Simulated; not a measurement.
A crystal relaxed with r2SCAN in a PAW code has space group P3m1 (No. 156) and a = 3.544 Å, c = 11.228 Å.

```csv
atom,site,x,y,z
Xx,1b,0.3333,0.6667,0.9938
Xx,1b,0.3333,0.6667,0.5031
Xx,1c,0.6667,0.3333,0.2483
Sc,1c,0.6667,0.3333,0.7457
N,1b,0.3333,0.6667,0.1877
N,1b,0.3333,0.6667,0.6970
N,1c,0.6667,0.3333,0.4422
N,1c,0.6667,0.3333,0.9322
```

r2SCAN gives a direct gap of 0.88 eV at Γ. The HSE06 gap is direct at Γ: 1.50 eV. PBE gives a direct gap of 0.60 eV at Γ. Meshes: r2SCAN 12×12×2, HSE06 6×6×2, PBE 12×12×2.

**Question.** Which element is Xx?
A. Al
B. In
C. Ga
D. B

**Answer.** B. Xx is In: ScIn3N4 as one 8-atom ordering (P3m1) on the wurtzite lattice. In has 4 N at 2.16–2.18 Å; Sc has 4 N at 2.09–2.12 Å; N has 4 In at 2.16–2.18 Å; N has 3 Sc at 2.12 Å and 1 In at 2.18 Å; N has 1 Sc at 2.09 Å and 3 In at 2.16 Å.

Simulation only: spin-unpolarised, and no claim that this is the phase found in nature.

No spin-orbit coupling is included; it can move band edges with weight on the heavy atoms by tenths of an eV.

The meshes of the hybrids are coarse, so their gaps aren't converged to the digits shown.

Cost: 6 timed runs behind this (inputs of 8 atoms) needed 13 s to 2 min of wall time each (median 55 s), on 4 threads of Arm Neoverse V1. For example: PBE band structure, 13 s; r2SCAN single point, 16 s; r2SCAN relaxation, 69 s; HSE06 single point, 1.9 min. Each time covers all that its run computed. The hosts were shared with other jobs. The program was a development build.
